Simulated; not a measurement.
# NaYbFe, a known structure type with other elements, at an estimated volume

```
Fe Yb Na
1.0
     0.00000    4.00757    0.00000
     5.44419   -2.00378    0.00000
    -1.24028    2.00378   -5.46283
Fe Yb Na
2 2 2
Direct
  0.19929 0.80653 0.40795
  0.80071 0.19347 0.59205
  0.44050 0.65864 0.77764
  0.55950 0.34136 0.22236
  0.15497 0.11527 0.80533
  0.84503 0.88473 0.19467
```

Level: PBEsol, no spin polarisation; 420 eV; 5×5×5 Γ-centred mesh; fermi-dirac occupations (width 0.0229 eV); the program, fixed geometry.

**Question.** Is it stable against the elements?

**Answer.** 1.19 eV an atom against the elements' usual phases (free molecules for gases, crystals otherwise, with no correction for O₂ or N₂), so at this geometry it isn't bound against them. Relaxing would lower it.

**Question.** Which atom feels the largest force, and which way?

**Answer.** The largest is on Fe1 (and as large on other atoms): 1.16 eV/Å, components (-0.54, 0.00, -1.02). It makes 124° with the line to a nearest neighbour, Na6 at 2.42 Å.

**Question.** Is the cell too large or too small?

**Answer.** The pressure is 2.5 GPa (compression positive), so with the atoms held at these fractions the cell would first expand; the forces are large, so a full relaxation may end otherwise. The principal stresses -0.9, 3.9, 4.6 GPa differ, so its shape would change too.

**Question.** Metal or insulator?

**Answer.** It is a metal, with about 25 states/eV a cell as the mean within 0.25 eV of the Fermi level, mostly Yb f (46 %) and Fe d (46 %).

Origin: a known structure type with other elements, at an estimated volume, so it need not be a known compound. Caveats: no spin polarisation, so a magnetic state may lie lower; the k mesh is coarse if the cell is a metal; f levels without a U or exact exchange are poorly placed.

The run behind this (6 atoms in its input) needed 80 s (wall time) on one thread (processor not recorded). The program was a development build.
